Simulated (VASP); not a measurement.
# BH: screened Coulomb integrals of an active space by constrained RPA

BH, molecule in box, 2 atoms in the cell. PBE, constrained RPA for the effective Coulomb interaction; PAW potentials B_GW, H_GW (PBE set).

Target states: HOMO-1 to LUMO+1; Empty bands asked for: 150; Cutoff of the response function (eV): 100.

## Input

INCAR.step1:
```
SYSTEM = BH
ENCUT = 420
PREC = Accurate
ISMEAR = -1
SIGMA = 0.02
LASPH = .True.
EDIFF = 1E-7
GGA = PE
ALGO = Normal
NELM = 150
LWAVE = .True.
LCHARG = .False.
```

INCAR.step2, as INCAR.step1 but for:
```
- ALGO = Normal
- NELM = 150
+ ALGO = Exact
+ NELM = 1
+ NBANDS = 152
+ LOPTICS = .True.
```

INCAR.step3:
```
SYSTEM = BH
  ALGO = CRPA
  ENCUT = 420
  ENCUTGW = 100
  GGA = PE
  ISMEAR = -1
  LASPH = .True.
  LCHARG = .False.
  LOCALIZED_BASIS = BLOCH
  LWAVE = .False.
  NBANDS = 152
  NCRPA_BANDS = 1 2 3 4
  NTARGET_STATES = 1 2 3 4
  PREC = Accurate
  PRECFOCK = Fast
  SIGMA = 0.02
```

KPOINTS:
```
k-points
0
Gamma
  1 1 1
```

POSCAR:
```
BH
1.0
    5.5000000000      0.0000000000      0.0000000000
    0.0000000000      5.5000000000      0.0000000000
    0.0000000000      0.0000000000      6.7300000000
B H
1 1
Direct
    0.5000000000      0.5000000000      0.4084398200
    0.5000000000      0.5000000000      0.5915601800
```

Commands (each step's output is kept before the next begins):
```
cat potpaw_PBE.64/B_GW/POTCAR potpaw_PBE.64/H_GW/POTCAR > POTCAR
cp INCAR.step1 INCAR
mpirun -np 4 vasp_std > vasp.out
cp INCAR.step2 INCAR
mpirun -np 4 vasp_std > vasp.out
cp INCAR.step3 INCAR
mpirun -np 4 vasp_std > vasp.out
```

## Result

- Screened Coulomb integral, mean over all pairs of target states (eV): 9.44
- Bare Coulomb integral, mean over all pairs (eV): 12.02

Target levels:

| Band | Energy (eV) | Occupation |
|---|---|---|
| 1 | -11.46 | 1.00 |
| 2 | -5.10 | 1.00 |
| 3 | -2.85 | 0.00 |
| 4 | -2.85 | 0.00 |

Screened density-density integrals (eV):

| Band | 1 | 2 | 3 | 4 |
|---|---|---|---|---|
| 1 | 11.89 | 8.92 | 9.44 | 9.44 |
| 2 | 8.92 | 9.67 | 8.90 | 8.90 |
| 3 | 9.44 | 8.90 | 10.06 | 9.06 |
| 4 | 9.44 | 8.90 | 9.06 | 10.06 |

Screened exchange integrals (eV):

| Band | 1 | 2 | 3 | 4 |
|---|---|---|---|---|
| 1 | 11.89 | 1.15 | 1.26 | 1.26 |
| 2 | 1.15 | 9.67 | 0.89 | 0.89 |
| 3 | 1.26 | 0.89 | 10.06 | 0.53 |
| 4 | 1.26 | 0.89 | 0.53 | 10.06 |

Bare density-density integrals (eV):

| Band | 1 | 2 | 3 | 4 |
|---|---|---|---|---|
| 1 | 15.42 | 11.17 | 11.91 | 11.91 |
| 2 | 11.17 | 12.58 | 11.38 | 11.38 |
| 3 | 11.91 | 11.38 | 12.82 | 11.62 |
| 4 | 11.91 | 11.38 | 11.62 | 12.82 |

Limits: bands 3 and 4 have equal energies, and equal levels are mixed arbitrarily, so single integrals with them aren't fixed; the molecule sits in a small periodic box, whose images bear on all the integrals, and no larger one was tried.

VASP 6.6.1 took 57 s on 4 cores (Intel Xeon Platinum 8488C (Sapphire Rapids)), a shared host.
